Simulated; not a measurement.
Level: a composed functional ({exchange: rpw86, correlation: pbe}), no spin polarisation; 420 eV; 2×5×4 (shifted by 0.5, 0, 0 steps) mesh; fermi-dirac occupations (width 0.1 eV); the program, fixed geometry.

Computed maps in the lattice plane spanned by b (left to right, 3.69 Å, 11 points from zero) and c (bottom to top, 4.51 Å, 14 points from zero), 93° apart, at height 0.377 along a. The fields are smooth PAW ones with compensation charges, not the true ones near nuclei.

Valence density. Digits on a logarithmic scale: 0 up to 0.03 e/Å³, each further digit a factor of 1.6, 9 from 1.3 e/Å³ up:
```
45554433344
44333345555
54223467876
64223579998
75324689999
75334699999
65445689998
65555678887
56777666666
67999765445
69999854334
69999753234
68999643224
56776542223
```

Problem. The cell is GeSe. Which atoms lie within 0.2 Å of this plane, and where (fractions of b and c)?

Solution. Ge at (0.25, 0.18), Se at (0.74, 0.60). The whole cell:
```yaml
crystal:
  lattice:
    - [10.62392, -0.17500, 0.15086]
    - [-0.06113, 3.68433, -0.11091]
    - [0.06211, -0.13071, 4.50361]
  atoms:
    - { symbol: Ge, position: [0.37699, 0.24802, 0.17674] }
    - { symbol: Ge, position: [0.12319, 0.76819, 0.67787] }
    - { symbol: Ge, position: [0.86784, 0.26318, 0.31837] }
    - { symbol: Ge, position: [0.62351, 0.72794, 0.85121] }
    - { symbol: Se, position: [0.14521, 0.26181, 0.12256] }
    - { symbol: Se, position: [0.36603, 0.74168, 0.59933] }
    - { symbol: Se, position: [0.64283, 0.25721, 0.40141] }
    - { symbol: Se, position: [0.86237, 0.74153, 0.89167] }
```

Origin: a known structure type with other elements, at an estimated volume, so it need not be a known compound. Caveats: the k mesh is coarse if the cell is a metal.

The run behind this (8 atoms in its input) took 2.1 min of wall time on one thread (processor not recorded). The program was a development build.
